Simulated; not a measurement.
All numbers below come from DFT PBE, scalar-relativistic, plane waves, PAW. All cells share a 420 eV cutoff and Γ-centred k meshes spaced at most about 0.3 Å⁻¹ (about 0.25 or finer for metals, 2π included). No spin polarisation.

Each guess is relaxed in cell and atoms at zero pressure, on a coarse mesh first where it starts far from rest and then on a converged one. The steps can't lower the symmetry of the start, but it can rise. Energies are static (0 K, no zero-point motion).

Two unrelaxed guesses for AlV₂N₃:

A. (collinear spin from parallel moments)

```cif
data_structure
_symmetry_space_group_name_H-M 'P6_3mc'
_symmetry_Int_Tables_number 186
_cell_length_a 3.2928
_cell_length_b 3.2928
_cell_length_c 15.8060
_cell_angle_alpha 90.000
_cell_angle_beta 90.000
_cell_angle_gamma 120.000
_cell_volume 148.41
loop_
_atom_site_label
_atom_site_type_symbol
_atom_site_symmetry_multiplicity
_atom_site_Wyckoff_symbol
_atom_site_fract_x
_atom_site_fract_y
_atom_site_fract_z
_atom_site_occupancy
Al1 Al 2 b 0.33333 0.66667 0.33333 1
V1 V 2 b 0.33333 0.66667 0.00000 1
V2 V 2 b 0.33333 0.66667 0.66667 1
N1 N 2 b 0.33333 0.66667 0.12667 1
N2 N 2 b 0.33333 0.66667 0.46000 1
N3 N 2 b 0.33333 0.66667 0.79333 1
```

B. (collinear spin from parallel moments)

```cif
data_structure
_symmetry_space_group_name_H-M 'P-62m'
_symmetry_Int_Tables_number 189
_cell_length_a 5.3556
_cell_length_b 5.3556
_cell_length_c 2.9874
_cell_angle_alpha 90.000
_cell_angle_beta 90.000
_cell_angle_gamma 120.000
_cell_volume 74.21
loop_
_atom_site_label
_atom_site_type_symbol
_atom_site_symmetry_multiplicity
_atom_site_Wyckoff_symbol
_atom_site_fract_x
_atom_site_fract_y
_atom_site_fract_z
_atom_site_occupancy
Al1 Al 1 a 0.00000 0.00000 0.00000 1
V1 V 2 c 0.66667 0.33333 0.00000 1
N1 N 3 g 0.33333 0.33333 0.50000 1
```

Question: Do they relax into the same structure? If not, which is lower?

Answer: No. A ends lower, by 227 meV/atom. A: P6_3mc at 12.4 Å³/atom → P6_3/mmc at 10.2 Å³/atom; B: P-62m at 12.4 Å³/atom → P-62m at 8.8 Å³/atom. Counting N atoms around Al and V (those within 1.25 times the shortest such distance or 1.15 times the sum of covalent radii; a plus sign parts nearer from farther groups), the end of A has Al 5, V 4+1 and the end of B has Al 6, V 6. End of A. Conventional cell: a = 3.321 Å, c = 12.794 Å. Al is surrounded by 3 N at 1.92 Å, 2 N at 2.08 Å and 6 V at 2.98 Å; V is surrounded by 4 N at 1.93–2.03 Å, 1 N at 2.29 Å, 3 V at 2.65 Å and 3 Al at 2.98 Å; around N on a site of symmetry 3m lie 4 V at 1.93–2.03 Å and 1 Al at 2.08 Å; 1 more site not described. End of B. Conventional cell: a = 4.806 Å, c = 2.634 Å. Al has 6 N at 2.09 Å, 2 Al at 2.63 Å and 6 V at 2.77 Å; around V lie 6 N at 2.07 Å, 5 V at 2.63–2.77 Å and 3 Al at 2.77 Å; N is surrounded by 4 V at 2.07 Å and 2 Al at 2.09 Å.

Cells without such a test can be saddle points. Shaken at random and relaxed again, the end of B came back.
